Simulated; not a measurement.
# AlIn3N4: the band gap up the ladder of functionals

An exercise on one series of results from a longer session: the logs are not shown, and one member is left open.

The runs shown are made with an electronic-structure code. PAW datasets, plane waves. No spin polarisation and no zero-point or thermal motion; the cell was built from a prototype and may be hypothetical.

### The system as given

The cell was relaxed beforehand with r2SCAN.

The symmetry is I-42m (No. 121, tetragonal); conventional cell a = 4.844 Å, c = 9.614 Å, 14.10 Å³ an atom. Al has 4 N at 1.90 Å; N has 1 Al at 1.90 Å and 3 In at 2.16–2.18 Å; In has 4 N at 2.16 Å; In has 4 N at 2.18 Å.

Structure file:

```cif
data_structure
_symmetry_space_group_name_H-M 'I-42m'
_symmetry_Int_Tables_number 121
_cell_length_a 4.8441
_cell_length_b 4.8441
_cell_length_c 9.6142
_cell_angle_alpha 90.000
_cell_angle_beta 90.000
_cell_angle_gamma 90.000
_cell_volume 225.60
loop_
_atom_site_label
_atom_site_type_symbol
_atom_site_symmetry_multiplicity
_atom_site_Wyckoff_symbol
_atom_site_fract_x
_atom_site_fract_y
_atom_site_fract_z
_atom_site_occupancy
Al1 Al 2 a 0.00000 0.00000 0.00000 1
N1 N 8 i 0.22636 0.22636 0.11478 1
In1 In 4 d 0.00000 0.50000 0.25000 1
In2 In 2 b 0.50000 0.50000 0.00000 1
```

The first run:

File input.yaml:

```yaml
crystal:
  lattice:
    - [-2.4220414511, 2.4220414511, 4.8070858138]
    - [2.4220414511, -2.4220414511, 4.8070858138]
    - [2.4220414511, 2.4220414511, -4.8070858138]
  atoms:
    - { symbol: Al, position: [0.0, 0.0, 0.0] }
    - { symbol: "N", position: [0.3411401384, 0.3411401384, 0.4527237911] }
    - { symbol: In, position: [0.75, 0.25, 0.5] }
    - { symbol: "N", position: [0.1115836528, 0.6588598616, 0.0] }
    - { symbol: In, position: [0.5, 0.5, 0.0] }
    - { symbol: "N", position: [0.8884163472, 0.8884163472, 0.5472762089] }
    - { symbol: In, position: [0.25, 0.75, 0.5] }
    - { symbol: "N", position: [0.6588598616, 0.1115836528, 0.0] }
kpoints:
  mp_grid: { grid: [8, 8, 8] }
  band_path:
    path:
      - [[0.0, 0.0, 0.0], [9.338325073638e-18, -9.338325073638e-18, 0.5], [0.25, 0.25, 0.25], [-2.936388706661e-19, 0.5, 2.936388706661e-19], [0.0, 0.0, 0.0], [0.5, 0.5, -0.5], [0.3134657477879, 0.6865342522121, -0.3134657477879]]
      - [[-0.3134657477879, 0.3134657477879, 0.3134657477879], [0.0, 0.0, 0.0]]
      - [[9.338325073638e-18, -9.338325073638e-18, 0.5], [-0.1269314955759, 0.1269314955759, 0.5]]
      - [[0.5, 0.5, -0.1269314955759], [0.5, 0.5, -0.5]]
    npoints: 10
hamiltonian:
  xc: pbe
scf:
  occupations: { method: fermi_dirac, width: 0.02 }
  n_extra_bands: 6
output:
  forces: true
  stress: true
  eigenvalues: true
  write_density: true
  write_potential: true
  elf: true
  volumetric_format: npy
```

The run is started by

```bash
$ dft run input.yaml --threads 2 --pin off --max-ram 29491MiB --backend cpu --events-out ev --progress --plain --runs-dir out
```

Among the steps run: PBE band path; r2SCAN at the same geometry; HSE06 at the same geometry; PBE+SOC; Single point with PBE0.

One of the session's tables, all rows but one given; the rest of the session is left out.

| level | gap (eV) |
| --- | --- |
| PBE | 0.48 |
| r2SCAN | 0.80 |
| HSE06 | 1.48 |
| PBE+SOC | 0.48 |
| PBE0 | ? |

Estimate the missing values for PBE0.

As computed: gap (eV): 2.12. In the column «gap (eV)» it is the highest.

Meshes: PBE 8×8×8, r2SCAN 8×8×8, HSE06 4×4×4, PBE+SOC 8×8×8, PBE0 4×4×4

PBE reaches 32 % of the HSE06 value, and r2SCAN 54 %. PBE0 lies 0.64 eV above HSE06, which differs from it by screening the long-range exchange.

Limits of these values: Warnings in the runs' records: stress scf threshold loose, stress exchange threshold loose.

Run times: 5 timed runs behind this (inputs of 8 atoms) took 17 to 55 s of wall time each (median 25 s), on 2 threads of AMD EPYC 7R13 (Zen 3), plus one NVIDIA H100 GPU for 3 of the runs. Of these: PBE band structure, 19 s on 2 threads; r2SCAN single point, 25 s on 2 threads; PBE0 single point, 51 s on one NVIDIA H100 GPU, with 2 threads; HSE06 single point, 55 s on one NVIDIA H100 GPU, with 2 threads. This isn't a like-for-like benchmark. The hosts were shared, and the program was a development build.
